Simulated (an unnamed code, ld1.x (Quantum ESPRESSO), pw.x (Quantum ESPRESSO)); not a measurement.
## Equation-of-state test of one RRKJ potential (Al (Z = 13))

* Element: Al (Z = 13)
* Generator: ld1.x (Quantum ESPRESSO) 7.5
* Type: norm-conserving RRKJ (Kleinman–Bylander form)
* Functional: PBE
* Relativity: scalar-relativistic
* Frozen core: [Ne]
* Valence charge: 3
* Reference configuration: 3s2 3p1
* Partial waves: 3s (bound): rc 2.00 bohr; 3d channel at 0.3 Ry: rc 1.55 bohr; 3p (bound): rc 1.65 bohr
* Local potential: the p channel
* Core correction: a·sin(br)/r model core, default radius (core density twice the valence density)
* rho0: 0.01

Atomic tests: cutoffs needed: 25 Ry and 40 Ry (the cutoffs (Ry, on a coarse ladder) from which the occupation-weighted sum of valence levels, in a spherical-Bessel basis at the reference potential, stays within 10 and 1 mRy of its value at 400 Ry); ghost test: no extra level below or beside the all-electron valence levels (s, d, p, f tested) (spherical-Bessel basis up to 400 Ry, 20 bohr box); largest excitation error: +17 meV (all-electron minus pseudo) for 3s0 3p3, out of 7 test configurations.

Crystal test: bcc Al in pw.x 7.5, no spin, 14³ k-points, Fermi–Dirac smearing 0.01 Ry, cutoffs 50/200 Ry. The reference is all-electron LAPW (unnamed code) with the same functional, mesh and smearing; V0 and B0 come from Birch–Murnaghan fits to the pressures at five volumes. Errors are pseudo minus all-electron; Δ is the rms difference of the E(V) curves that follow from these fits, minima aligned, over ±6 % about the mean V0. Mesh and smearing are coarse, so the numbers serve the comparison and aren't converged zero-temperature values; the lattice is a test structure that the element need not adopt.

| V (Å³/atom) | P all-electron (GPa) | P pseudo (GPa) |
| --- | --- | --- |
| 16.098 | 4.02 | 3.55 |
| 16.521 | 1.91 | 1.48 |
| 16.945 | 0.07 | -0.33 |
| 17.369 | -1.53 | -1.90 |
| 17.792 | -2.94 | -3.28 |

All-electron: a0 = 3.237 Å (V0 = 16.96 Å³/atom), B0 = 68.4 GPa.

Pseudopotential: mean pressure error (GPa): -0.40; a0 (Å): 3.231; a0 error (%): -0.20; B0 error (%): +0.7; Δ (meV/atom): 1.5.

Q: At the middle volume, how do free energy and pressure move when the wave cutoff is lowered (ecutrho kept at four times it)?

A:

| cutoff (Ry) | shift of F (meV/atom) | shift of P (GPa) |
| --- | --- | --- |
| 22 | +203.2 | -1.87 |
| 30 | +66.8 | -1.81 |
| 40 | +3.9 | -0.23 |

Input at the middle volume:

```
&control
  calculation='scf', prefix='x', pseudo_dir='./', outdir='./tmp', tstress=.true., disk_io='none'
/
&system
  ibrav=0, nat=1, ntyp=1, ecutwfc=50, ecutrho=200, nbnd=8,
  occupations='smearing', smearing='fd', degauss=0.01
/
&electrons
  conv_thr=1e-09, mixing_beta=0.4, electron_maxstep=70
/
ATOMIC_SPECIES
Al 1.0 Al.UPF
CELL_PARAMETERS angstrom
  -1.61805716 1.61805716 1.61805716
  1.61805716 -1.61805716 1.61805716
  1.61805716 1.61805716 -1.61805716
ATOMIC_POSITIONS crystal
Al 0.0000 0.0000 0.0000
K_POINTS automatic
14 14 14 0 0 0
```

```bash
pw.x < Al.scf.in > Al.scf.out
```

Lines of the output:

```
Message from routine setup:
     using ibrav=0 with symmetry is DISCOURAGED, use correct ibrav instead
     lattice parameter (alat)  =       5.2961  a.u.
     unit-cell volume          =     114.3505 (a.u.)^3
     number of electrons       =         3.00
     number of Kohn-Sham states=            8
     kinetic-energy cutoff     =      50.0000  Ry
     charge density cutoff     =     200.0000  Ry
     scf convergence threshold =      1.0E-09
     Exchange-correlation= PBE
     number of k points=   104  Fermi-Dirac smearing, width (Ry)=  0.0100
     iteration #  1     ecut=    50.00 Ry     beta= 0.40
     total energy              =      -5.46598299 Ry
     estimated scf accuracy    <       0.00563450 Ry
     iteration #  2     ecut=    50.00 Ry     beta= 0.40
     total energy              =      -5.46535087 Ry
     estimated scf accuracy    <       0.00182151 Ry
     iteration #  3     ecut=    50.00 Ry     beta= 0.40
     total energy              =      -5.46541506 Ry
     estimated scf accuracy    <       0.00000120 Ry
     iteration #  4     ecut=    50.00 Ry     beta= 0.40
     total energy              =      -5.46541855 Ry
     estimated scf accuracy    <       0.00000014 Ry
     iteration #  5     ecut=    50.00 Ry     beta= 0.40
     the Fermi energy is     7.6558 ev
!    total energy              =      -5.46541855 Ry
     estimated scf accuracy    <          7.2E-10 Ry
     smearing contrib. (-TS)   =      -0.00173647 Ry
     The total energy is F=E-TS. E is the sum of the following terms:
     one-electron contribution =       2.88891817 Ry
     hartree contribution      =       0.00428038 Ry
     xc contribution           =      -3.00101460 Ry
     ewald contribution        =      -5.35586604 Ry
     convergence has been achieved in   5 iterations
          total   stress  (Ry/bohr**3)                   (kbar)     P=       -3.31
     Message from routine punch:
     Nothing written, as per user request (disk_io='none')
```

The run at the middle volume (104 k-points, 5 iterations) took about 4.6 s on one core of a shared host (Intel(R) Xeon(R) Platinum 8488C, 192 threads, 1488 GiB, load 82).
